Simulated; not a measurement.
Input

```yaml
crystal:
  lattice:
    - [0.0, 2.2051013431, 2.2051013431]
    - [2.2051013431, 0.0, 2.2051013431]
    - [2.2051013431, 2.2051013431, 0.0]
  atoms:
    - { symbol: As, position: [0.0, 0.0, 0.0] }
hamiltonian:
  xc: blyp
  pseudopotentials:
    kind: paw
    paw:
      As: "pseudopotentials/As.paw"
basis:
  ecutwfc: 420
  fft_grid_basis: typed
kpoints:
  mp_grid: { grid: [20, 20, 20], shift: [0, 0, 0] }
magnetization:
  spin_polarized: false
scf:
  occupations: { method: fermi_dirac, width: 0.1 }
```

Terminal output

```
Engine: dft, aarch64-unknown-linux-gnu
Pseudopotentials: kind: paw
Pseudopotential: As, paw, valence charge 15, recommended cutoff 420 eV (normal) 
Functional definition: BLYP
  parameter beta = 0.0042
  parameter a = 0.04918
  parameter b = 0.132
  parameter c = 0.2533
  parameter d = 0.349
  exchange = b88_x(beta = beta)
  correlation = lyp_c(a = a, b = b, c = c, d = d)
Crystal: 1 atoms, lattice volume = 21.444 Å³
Basis set: ecut = 420 eV, 411 PW (Γ), exchange–correlation on 48×48×48 points (8 copies of the dense FFT grid, shifted against one another)
Bands: 12, of which v1, the nominal top of the filled ones, is band 8 counted from 1 (7 counted from 0)
Symmetry: 48 space group operations
Space group: Fm-3m (ITA 225), of the structure as read, at distance tolerance 2.8e-5 Å
k-points: 256 of 8000
Non-local potential: As, projectors of the file, l = 0: 2, l = 1: 2, l = 2: 3, l = 3: 1
PAW form: soft (Blöchl's): semilocal exchange-correlation on the pseudo side does not see the compensation charge
PAW frozen core: As, regenerated for the run's functional, and the local potential with it (the file was generated under x = pbe(κ = 0.804, μ = 0.2195149727645171), c = pbe(β = 0.06672455060314922))
PAW one-centre angular grid: As, 590 points (default); XC on 64 Gauss nodes
Initial density: superposition of atomic densities (neutral atoms: chi_scale 0, normalization atom), corrected by the library's trained network
Initial wavefunctions: pseudopotential atomic-orbital guess
Functional: x = b88, c = lyp
SCF iter   1: F=—  HF=-4866.005381 eV  |F-HF|=—  |Δ(HF+E_count)|=         —  Δρ=8.81e-3  dr2=1.69e-2  ethr=1.77e-3  ⟨swp⟩=5.1  Hψ=18482  notcnv=0
SCF iter   2: F=—  HF=-4866.001444 eV  |F-HF|=—  |Δ(HF+E_count)|=   3.94e-3  Δρ=5.25e-3  dr2=6.59e-3  ethr=1.13e-4  ⟨swp⟩=1.0  Hψ=5120  notcnv=0
SCF iter   3: F=—  HF=-4865.999367 eV  |F-HF|=—  |Δ(HF+E_count)|=   2.08e-3  Δρ=1.06e-3  dr2=2.93e-4  ethr=4.39e-5  ⟨swp⟩=2.0  Hψ=4932  notcnv=0
SCF iter   4: F=—  HF=-4865.999028 eV  |F-HF|=—  |Δ(HF+E_count)|=   3.39e-4  Δρ=4.42e-4  dr2=3.52e-5  ethr=1.95e-6  ⟨swp⟩=2.0  Hψ=4930  notcnv=0
SCF iter   5: F=—  HF=-4865.999017 eV  |F-HF|=—  |Δ(HF+E_count)|=   1.14e-5  Δρ=1.10e-4  dr2=3.13e-6  ethr=2.35e-7  ⟨swp⟩=2.0  Hψ=4941  notcnv=0
SCF iter   6: F=-4865.999014 eV  HF=-4865.999014 eV  |F-HF|=8.04e-8  |Δ(HF+E_count)|=   2.73e-6  Δρ=1.58e-5  dr2=6.02e-8  ethr=6.67e-10  ⟨swp⟩=1.0  Hψ=9026  notcnv=0
SCF 1 converged in 6 iterations: F = -4865.999014 eV  dr2 = 6.02e-8
SCF converged after 6 iterations
Free energy (F): -4865.999014 eV
Harris-Foulkes:  -4865.999014 eV  (|F-HF|=8.04e-8)
Internal energy: -4865.976121 eV  (E = F + TS)
E sigma→0 (E₀):  -4865.987567 eV
Entropy (-TS):   -0.022893 eV (-22.893 meV/atom)
Fermi energy:    11.024319 eV
--- Per-component energies (eV) ---
  E_band       = -226.500025
  E_kinetic    = 101.613007
  E_local      = -1560.370092  (includes V_loc(G=0)·N_el)
  E_nonlocal   = -673.746200
  E_hartree    = 873.836892
  E_xc         = -77.367640
  E_vxc        = -76.395760  (∫ρ·V_xc dr)
  E_paw        = -1846.021535  (= ΣΔE_a)
  E_vpaw       = 234.712597  (= ΣTr[D̂ρ^β])
  E_aug_tail   = 0.000009  (compensation charges beyond the density's cutoff)
  E_ewald      = -1684.116180
  E_core_change = 0.195620  (= ΣΔE_core)
  E_smearing   = -0.022893  (= −TS)
  E_closure    = -0.000000  (closes the sum)
  Σ components = -4865.999014   (vs F -4865.999014, Δ=0.00e0)
```

The run behind this took 1.6 s on 2 threads (processor not recorded). The program was a development build.
